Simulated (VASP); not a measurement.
# W7C6 in VASP: relaxation of the atoms with PBE

Aim: the relaxation of the atoms of W7C6 with PBE.

Program: VASP 6.6.1. These are calculated values, not measurements. Logs are shortened: lines on timing, memory, paths and dates and some standing lists are left out, and cuts for length are marked.

## 1. Starting point

The cell holds a slab with vacuum, 13 atoms: a = 2.906 Å, b = 2.906 Å, c = 31.022 Å, α = 90.00°, β = 90.00°, γ = 120.00°.

The cell was built by a generator and needn't be a form met in nature.

## 2. Relaxation of the atoms, PBE

Contents of INCAR:

```
PREC = Accurate
ENCUT = 520
EDIFF = 1E-7
ISMEAR = 1
SIGMA = 0.1
LREAL = F
LASPH = T
NELM = 100
ALGO = Normal
ISIF = 2
LWAVE = F
LCHARG = F
GGA = PE
IBRION = 2
NSW = 60
EDIFFG = -0.01
KPAR = 4
```

Contents of KPOINTS:

```
regular mesh
0
Gamma
  17 17 1
```

Contents of POSCAR:

```
W7C6
1.0
    2.9060000000      0.0000000000      0.0000000000
   -1.4530000000      2.5166698234      0.0000000000
    0.0000000000      0.0000000000     31.0220000000
W C
7 6
Direct
    0.0000000000      0.0000000000      0.2256463155
    0.0000000000      0.0000000000      0.3170975437
    0.0000000000      0.0000000000      0.4085487718
    0.0000000000      0.0000000000      0.5000000000
    0.0000000000      0.0000000000      0.5914512282
    0.0000000000      0.0000000000      0.6829024563
    0.0000000000      0.0000000000      0.7743536845
    0.3333333333      0.6666666667      0.2713719296
    0.3333333333      0.6666666667      0.3628231578
    0.3333333333      0.6666666667      0.4542743859
    0.3333333333      0.6666666667      0.5457256141
    0.3333333333      0.6666666667      0.6371768422
    0.3333333333      0.6666666667      0.7286280704
```

Potentials or basis: VASP PAW PBE potentials, release 64 (W_sv, C).

On the command line:

```bash
> cat potpaw_PBE.64/W_sv/POTCAR potpaw_PBE.64/C/POTCAR > POTCAR
> mpirun -np 4 vasp_std > vasp.out
```

OUTCAR:

```text
PREC = Accurate
   ENCUT = 520
   EDIFF = 1E-7
   ISMEAR = 1
   LREAL = F
   LASPH = T
   NELM = 100
   ISIF = 2
   GGA = PE
   IBRION = 2
   NSW = 60
   EDIFFG = -0.01

 ion  position               nearest neighbor table
   1  0.000  0.000  0.226-   8 2.20   8 2.20   8 2.20   2 2.84
   2  0.000  0.000  0.317-   8 2.20   9 2.20   8 2.20   9 2.20   8 2.20   9 2.20   3 2.84   1 2.84

   3  0.000  0.000  0.409-   9 2.20   9 2.20   9 2.20  10 2.20  10 2.20  10 2.20   2 2.84   4 2.84

   4  0.000  0.000  0.500-  10 2.20  11 2.20  10 2.20  11 2.20  10 2.20  11 2.20   3 2.84   5 2.84

   5  0.000  0.000  0.591-  12 2.20  12 2.20  12 2.20  11 2.20  11 2.20  11 2.20   6 2.84   4 2.84

   6  0.000  0.000  0.683-  12 2.20  13 2.20  12 2.20  13 2.20  12 2.20  13 2.20   5 2.84   7 2.84

   7  0.000  0.000  0.774-  13 2.20  13 2.20  13 2.20   6 2.84
   8  0.333  0.667  0.271-   1 2.20   2 2.20   1 2.20   2 2.20   1 2.20   2 2.20
   9  0.333  0.667  0.363-   3 2.20   3 2.20   3 2.20   2 2.20   2 2.20   2 2.20
  10  0.333  0.667  0.454-   3 2.20   4 2.20   3 2.20   4 2.20   3 2.20   4 2.20
  11  0.333  0.667  0.546-   4 2.20   5 2.20   4 2.20   5 2.20   4 2.20   5 2.20
  12  0.333  0.667  0.637-   5 2.20   5 2.20   5 2.20   6 2.20   6 2.20   6 2.20
  13  0.333  0.667  0.729-   6 2.20   7 2.20   6 2.20   7 2.20   6 2.20   7 2.20

  LATTYP: Found a hexagonal cell.
 ALAT       =     2.9060000000
 C/A-ratio  =    10.6751548520

  Lattice vectors:

 A1 = (   2.9060000000,   0.0000000000,   0.0000000000)
 A2 = (  -1.4530000000,   2.5166698234,   0.0000000000)
 A3 = (   0.0000000000,   0.0000000000,  31.0220000000)

Analysis of symmetry for initial positions (statically):
=====================================================================
 Subroutine PRICEL returns:
 Original cell was already a primitive cell.

 Routine SETGRP: Setting up the symmetry group for a
 hexagonal supercell.

 Subroutine GETGRP returns: Found 12 space group operations
 (whereof 12 operations were pure point group operations)
 out of a pool of 24 trial point group operations.

The static configuration has the point symmetry D_3h.

Analysis of symmetry for dynamics (positions and initial velocities):
=====================================================================
 Subroutine PRICEL returns:
 Original cell was already a primitive cell.

 Routine SETGRP: Setting up the symmetry group for a
 hexagonal supercell.

 Subroutine GETGRP returns: Found 12 space group operations
 (whereof 12 operations were pure point group operations)
 out of a pool of 24 trial point group operations.

The dynamic configuration has the point symmetry D_3h.

 Subroutine INISYM returns: Found 12 space group operations
 (whereof 12 operations are pure point group operations),
 and found     1 'primitive' translations

----------------------------------------------------------------------------------------

                                     Primitive cell

  volume of cell :     226.8776

  direct lattice vectors                    reciprocal lattice vectors
     2.906000000  0.000000000  0.000000000     0.344115623  0.198675247  0.000000000
    -1.453000000  2.516669823  0.000000000     0.000000000  0.397350495  0.000000000
     0.000000000  0.000000000 31.022000000     0.000000000  0.000000000  0.032235188

  length of vectors
     2.906000000  2.906000000 31.022000000     0.397350495  0.397350495  0.032235188

  position of ions in fractional coordinates (direct lattice)
     0.000000000  0.000000000  0.225646316
     0.000000000  0.000000000  0.317097544
     0.000000000  0.000000000  0.408548772
     0.000000000  0.000000000  0.500000000
     0.000000000  0.000000000  0.591451228
     0.000000000  0.000000000  0.682902456
     0.000000000  0.000000000  0.774353684
     0.333333333  0.666666667  0.271371930
     0.333333333  0.666666667  0.362823158
     0.333333333  0.666666667  0.454274386
     0.333333333  0.666666667  0.545725614
     0.333333333  0.666666667  0.637176842
     0.333333333  0.666666667  0.728628070

  ion indices of the primitive-cell ions
   primitive index   ion index
                 1           1
                 2           2
[... 25 lines left out ...]
     0.000000000  0.000000000  0.032235188     0.000000000  0.000000000  1.000000000

  Length of vectors
     0.023373559  0.023373559  0.032235188

  Shift w.r.t. Gamma in fractional coordinates (k-lattice)
     0.000000000  0.000000000  0.000000000

 Subroutine IBZKPT returns following result:
 ===========================================

 Found     33 irreducible k-points:

 Following reciprocal coordinates:
            Coordinates               Weight
  0.000000  0.000000  0.000000      1.000000
  0.058824  0.000000  0.000000      6.000000
  0.117647  0.000000  0.000000      6.000000
  0.176471  0.000000  0.000000      6.000000
  0.235294  0.000000  0.000000      6.000000
  0.294118  0.000000  0.000000      6.000000
[... 16 lines left out ...]
  0.411765  0.117647  0.000000     12.000000
  0.176471  0.176471  0.000000      6.000000
 [... further k-points ...]
   k-points           NKPTS =     33   k-points in BZ     NKDIM =     33   number of bands    NBANDS=     73
   number of dos      NEDOS =    301   number of ions     NIONS =     13
   total plane-waves  NPLWV = 138240
   dimension x,y,z NGX =    24 NGY =   24 NGZ =  240
   dimension x,y,z NGXF=    48 NGYF=   48 NGZF=  480
   ions per type =               7   6
   NGX,Y,Z   is equivalent  to a cutoff of  13.73, 13.73, 12.86 a.u.
   NGXF,Y,Z  is equivalent  to a cutoff of  27.46, 27.46, 25.72 a.u.
 SYSTEM =  unknown system
   PREC   = accura    normal or accurate (medium, high low for compatibility)
   ISTART =      0    job   : 0-new  1-cont  2-samecut
   ICHARG =      2    charge: 1-file 2-atom 10-const
   ISPIN  =      1    spin polarized calculation?
   LNONCOLLINEAR =      F non collinear calculations
   LSORBIT =      F    spin-orbit coupling
   LASPH  =      T    aspherical Exc in radial PAW
   ENCUT  =  520.0 eV  38.22 Ry    6.18 a.u.   5.40  5.40 57.68*2*pi/ulx,y,z
   NELM   =    100;   NELMIN=  2; NELMDL= -5     # of ELM steps
   EDIFF  = 0.1E-06   stopping-criterion for ELM
   LREAL  =      F    real-space projection
   EDIFFG = -.1E-01   stopping-criterion for IOM
   NSW    =     60    number of steps for IOM
   IBRION =      2    ionic relax: 0-MD 1-quasi-New 2-CG
   NFREE  =      1    steps in history (QN), initial steepest desc. (CG)
   ISIF   =      2    stress and relaxation
   ISYM   =      2    0-nonsym 1-usesym 2-fastsym
   POTIM  = 0.5000    time-step for ionic-motion
   TEBEG  =    0.0;   TEEND  =   0.0 temperature during run
   PSTRESS=    0.0 pullay stress
   NELECT =     122.0000    total number of electrons
   NUPDOWN=      -1.0000    fix difference up-down
   EMIN   =  10.00;   EMAX   =-10.00  energy-range for DOS
   EFERMI =   0.00;   METHOD = LEGACY
   ISMEAR =     1;   SIGMA  =   0.10  broadening in eV -4-tet -1-fermi 0-gaus
   EFERMI_NEDOS =   21; number of points for ismear=-14 and -15
   IALGO  =     38    algorithm
   IMIX   =      4    mixing-type and parameters
     AMIX     =   0.40;   BMIX     =  1.00
     AMIX_MAG =   1.60;   BMIX_MAG =  1.00
  volume/ion in A,a.u.               =      17.45       117.77
  Fermi-wavevector in a.u.,A,eV,Ry     =   1.331264  2.515724 24.113118  1.772264
  Thomas-Fermi vector in A             =   2.460288
   LORBIT       =      0    0 simple, 1 ext, 2 COOP (PROOUT), +10 PAW based schemes
   GGA     = PE    functional components
   LHFCALC =     F    Hartree Fock is set to
   AEXX    =    0.0000 exact exchange contribution
   IVDW    =     0    specifies the selected vdW correction
   LEPSILON=     F    determine dielectric tensor
   LRPA    =     F    only Hartree local field effects (RPA)
 conjugate gradient relaxation of ions
 non-spin polarized calculation
 Methfessel and Paxton  Order N= 1 SIGMA  =   0.10
  energy-cutoff  :      520.00
  volume of cell :      226.88
 maximum number of plane-waves:      6217
 NGX is ok and might be reduce to    24
   NGX = 11   NGY = 11   NGZ =115

--------------------------------------- Ionic step        1  -------------------------------------------

 number of electron     122.0000005 magnetization

 Free energy of the ion-electron system (eV)
  ---------------------------------------------------
  ext. energy  EPLUGINS =         0.00000000
  ---------------------------------------------------
  free energy    TOTEN  =      -144.57034592 eV

  energy without entropy =     -144.56926086  energy(sigma->0) =     -144.56998423

------------------------ aborting loop because EDIFF is reached ----------------------------------------

  FORCE on cell =-STRESS in cart. coord.  units (eV):
  Direction    XX          YY          ZZ          XY          YZ          ZX
  --------------------------------------------------------------------------------------
  -------------------------------------------------------------------------------------
  Total       -0.7138652     -0.7138652      1.5692986      0.0000000      0.0000000      0.0000000
  in kB       -5.0412145     -5.0412145     11.0821624      0.0000000      0.0000000      0.0000000
  external PRESSURE =       0.3332445 kB  Pullay stress =       0.0000000 kB
[... 122 lines left out ...]
  FREE ENERGIE OF THE ION-ELECTRON SYSTEM (eV)
  ---------------------------------------------------
  free  energy   TOTEN  =      -144.6165837167 eV

  energy  without entropy=     -144.6153633378  energy(sigma->0) =     -144.61617692

[... ionic steps 4 to 14 ...]

--------------------------------------- Ionic step       15  -------------------------------------------

 number of electron     122.0000005 magnetization

------------------------ aborting loop because EDIFF is reached ----------------------------------------
[... 89 lines left out ...]
--------------------------------------- Ionic step       17  -------------------------------------------

 number of electron     122.0000005 magnetization

 Free energy of the ion-electron system (eV)
  ---------------------------------------------------
  ext. energy  EPLUGINS =         0.00000000
  ---------------------------------------------------
  free energy    TOTEN  =      -144.62927153 eV

  energy without entropy =     -144.62784566  energy(sigma->0) =     -144.62879624

 E-fermi :   5.1727     XC(G=0):  -9.2525

 val. band max:        5.1483531697   @ k =   0.4118   0.1176   0.0000
 cond. band min:       5.2116233076   @ k =   0.1176   0.0000   0.0000
 fundamental gap:      0.0632701379
 Fermi energy:         5.1727222540

 k-point     1 :       0.0000    0.0000    0.0000
  band No.  band energies     occupation
      1     -69.1217      2.00000
      2     -69.1217      2.00000
      3     -68.9870      2.00000
      4     -68.9825      2.00000
      5     -68.9433      2.00000
      6     -68.9292      2.00000
[... 1813 lines left out ...]
     72       8.6140      0.00000
     73       9.1696      0.00000

 [... further k-points ...]
[... 5 lines left out ...]
  --------------------------------------------------------------------------------------
  -------------------------------------------------------------------------------------
  Total       -0.9506377     -0.9506377     -0.0911362      0.0000000      0.0000000      0.0000000
  in kB       -6.7132675     -6.7132675     -0.6435906      0.0000000      0.0000000      0.0000000
  external PRESSURE =      -4.6900418 kB  Pullay stress =       0.0000000 kB
[... 28 lines left out ...]
  FREE ENERGIE OF THE ION-ELECTRON SYSTEM (eV)
  ---------------------------------------------------
  free  energy   TOTEN  =      -144.6292715273 eV

  energy  without entropy=     -144.6278456560  energy(sigma->0) =     -144.62879624

 reached required accuracy - stopping structural energy minimisation
```

Run time: 32 min. Hardware: 4 MPI ranks of AMD EPYC 9R45 (Zen 5), shared host; peak memory 0.63 GiB.

What came out:

```
Free energy               : -144.6293 eV
Energy gained by relaxing : 4.5 meV/atom
Ionic steps               : 17
Band gap on the k mesh    : none (metal or under the smearing width)
```

Forces in eV/Å, atoms in the order of the input:
```
W    0.000  0.000 -0.001
W    0.000  0.000  0.001
W    0.000  0.000 -0.001
W    0.000  0.000  0.000
W    0.000  0.000  0.001
W    0.000  0.000 -0.001
W    0.000  0.000  0.001
C    0.000  0.000 -0.001
C    0.000  0.000  0.000
C    0.000  0.000  0.003
C    0.000  0.000 -0.003
C    0.000  0.000  0.000
C    0.000  0.000  0.001
```

Step by step:
| step | energy change (eV) | largest force (eV/Å) | pressure (GPa) |
| --- | --- | --- | --- |
| 1 | 0.0000 | 0.8339 | 0.03 |
| 2 | -0.0362 | 0.5137 | 1.13 |
| 3 | -0.0462 | 0.1530 | 0.75 |
| 4 | -0.0480 | 0.2264 | 0.70 |
| 5 | -0.0485 | 0.1185 | 0.71 |
| 6 | -0.0506 | 0.1169 | 0.58 |
| 7 | -0.0548 | 0.1127 | 0.21 |
| 8 | -0.0541 | 0.2837 | -0.52 |
| 9 | -0.0560 | 0.1732 | -0.12 |
| 10 | -0.0572 | 0.1352 | -0.19 |
| 11 | -0.0587 | 0.0352 | -0.42 |
| 12 | -0.0587 | 0.0309 | -0.40 |
| 13 | -0.0588 | 0.0229 | -0.42 |
| 14 | -0.0589 | 0.0172 | -0.46 |
| 15 | -0.0589 | 0.0103 | -0.46 |
| 16 | -0.0589 | 0.0101 | -0.47 |
| 17 | -0.0589 | 0.0029 | -0.47 |

Final structure:
```
W C
1.0
     2.90600    0.00000    0.00000
    -1.45300    2.51667    0.00000
     0.00000    0.00000   31.02200
W C
7 6
Direct
  0.00000 0.00000 0.22508
  0.00000 0.00000 0.31585
  0.00000 0.00000 0.40801
  0.00000 0.00000 0.50000
  0.00000 0.00000 0.59199
  0.00000 0.00000 0.68415
  0.00000 0.00000 0.77492
  0.33333 0.66667 0.26903
  0.33333 0.66667 0.36162
  0.33333 0.66667 0.45386
  0.33333 0.66667 0.54614
  0.33333 0.66667 0.63838
  0.33333 0.66667 0.73097
```
